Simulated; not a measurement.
**Calculated ¹⁷O NMR of the central transition for WO3 at a changed volume**

Cell: an entry of the Crystallography Open Database (COD), relaxed with PBE at fixed cell and then changed (volume scaled by 1.06, ions relaxed).

Space group P4/nmm:1 (No. 129); a = 5.6670, c = 3.8185 Å.

| site | Wyckoff | site symmetry | x | y | z |
| --- | --- | --- | --- | --- | --- |
| W | 2c | 4mm | 0.5000 | 0.0000 | 0.9757 |
| O3 | 2c | 4mm | 0.5000 | 0.0000 | 0.5014 |
| O5 | 4d | ..2/m | 0.2500 | 0.7500 | 0.0000 |

One atom of each set is listed.

Computed with an electronic-structure code: DFT, PBE, plane waves and PAW, scalar-relativistic, 420 eV cutoff, Γ-centred 6×6×8 k-points, Fermi–Dirac smearing 0.02 eV.

¹⁷O has I = 5/2 and Q = -25.58 mb (Pyykkö 2018); at 16.4 T its Larmor frequency is ν₀ = 94.7 MHz. Only the quadrupole interaction is simulated: positions count from each site's isotropic chemical shift, and J coupling is left out, as are shift anisotropy and dipolar coupling, which fast spinning averages.

**Question.** Give C_Q, η, the quadrupolar product P_Q = |C_Q|(1 + η²/3)^½, the second-order isotropic shift and the breadth of the pattern (fast magic-angle spinning) for each O site.

**Answer.** 

| site | first shell | C_Q (MHz) | η | P_Q (MHz) | δ_QIS (ppm) | breadth (kHz) |
| --- | --- | --- | --- | --- | --- | --- |
| O3 | 2 W at 1.81–2.01 Å, angle 180° | -1.29 | 0.00 | 1.29 | -1.11 | 0.224 |
| O5 | 2 W at 2.01 Å, angle 180° | -3.57 | 0.30 | 3.63 | -8.81 | 1.91 |

δ_QIS = −(ν_Q²/30ν₀²)[I(I+1) − 3/4](1 + η²/3) × 10⁶ ppm with ν_Q = 3|C_Q|/[2I(2I−1)]; it falls as 1/B₀² in ppm, and the breadth as 1/B₀ in kHz.

An axis of threefold or higher order runs through O3, so V_zz lies along it and η is zero. At O5 V_zz points along the line of its two bonds (within 6°).

Without spin–orbit coupling the gradients at and beside W can be off by some per cent, at some sites by more. With a gap of 0.4 eV on this mesh, the gradients can still move by some per cent as the k-mesh gets denser. At this changed cell the PBE pressure is -15 GPa. The database positions were far from equilibrium, so the relaxed structure may not be the compound's real one.

The relaxation (8 steps) took 38 s of wall time (38 s of CPU time) and 0.59 GiB at its peak, on 1 thread of Intel Xeon 6975P-C (Granite Rapids) (x86_64; 16 cores open to the job, memory cap 3.0 GiB, no GPU), a shared host with a load of 0.1 a core.
